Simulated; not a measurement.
CsH built on the zincblende prototype, relaxed with r2SCAN. Space group F-43m (No. 216), cubic; a = 6.990 Å in the conventional setting, 42.70 Å³ an atom. Around Cs lie 4 H at 3.03 Å; around H lie 4 Cs at 3.03 Å.

The axes x, y and z are those of this cell:
```
Cs H
1.0
     0.00000    3.49517    3.49517
     3.49517    0.00000    3.49517
     3.49517    3.49517    0.00000
Cs H
1 1
Direct
  0.00000 0.00000 0.00000
  0.25000 0.25000 0.25000
```

Unstrained: With PBE the valence top lies at W and the conduction bottom at X, 2.871 eV higher; the smallest vertical gap, at X, is 2.909 eV. The r2SCAN gap is indirect, 3.144 eV (W to X), below the direct gap of 3.180 eV at X. With HSE06 the valence top lies at W and the conduction bottom at X, 3.781 eV higher; the smallest vertical gap, at X, is 3.813 eV. Meshes: PBE 6×6×6, r2SCAN 6×6×6, HSE06 4×4×4. Strains are changes of length per length. After each strain the atoms were relaxed again with r2SCAN within the symmetry that the strain leaves, so tilts or polar shifts that break it weren't tested; points keep the names that they have in the unstrained zone. Simulation only: spin-unpolarised, and no claim that this is the phase found in nature.

(1) Apply uniaxial +1.22 % along [111], other directions held. How far does the gap move, against the unstrained cell?

(2) Estimate what isotropic -2.28 % on every length does to the gap.

(3) Apply biaxial -4.88 % in x and y, z held. How far does the gap move, against the unstrained cell?

(4) Order the strained cells by their HSE06 gap, smallest first.
A. biaxial -4.88 % in x and y, z held
B. uniaxial +1.22 % along [111], other directions held
C. isotropic -2.28 % on every length

Results:

(1) PBE: the gap goes from 2.871 to 2.878 eV (+0.007 eV). r2SCAN: the gap goes from 3.144 to 3.154 eV (+0.010 eV). HSE06: the gap goes from 3.781 to 3.786 eV (+0.005 eV). The r2SCAN energy rises by 0.1 meV an atom.

(2) PBE: the gap goes from 2.871 to 2.821 eV (-0.050 eV). r2SCAN: the gap goes from 3.144 to 3.082 eV (-0.062 eV). HSE06: the gap goes from 3.781 to 3.743 eV (-0.038 eV). The r2SCAN energy rises by 4.5 meV an atom.

(3) HSE06: the gap goes from 3.781 to 3.682 eV (-0.099 eV).

(4) A (3.68 eV), C (3.74 eV), B (3.79 eV).

Spin-orbit coupling is left out.

The meshes of the hybrids are coarse, so their gaps aren't converged to the digits shown.

Wall time of the runs with 2 atoms in the input: PBE single point (3 runs), 0.92 to 1.5 s each; r2SCAN single point (3 runs), 2 to 3.4 s each; HSE06 single point (4 runs), 17 to 31 s each. They ran on 2 to 4 threads of Intel Xeon Platinum 8375C (Ice Lake), where recorded. Launch command of the longest: `dft run input.yaml --threads 2 --pin off --max-ram 2211MiB --backend cpu --events-out ev --progress --plain --runs-dir out`. The times give a sense of scale, and aren't a controlled comparison. Some hosts were shared, and the program was a development build.
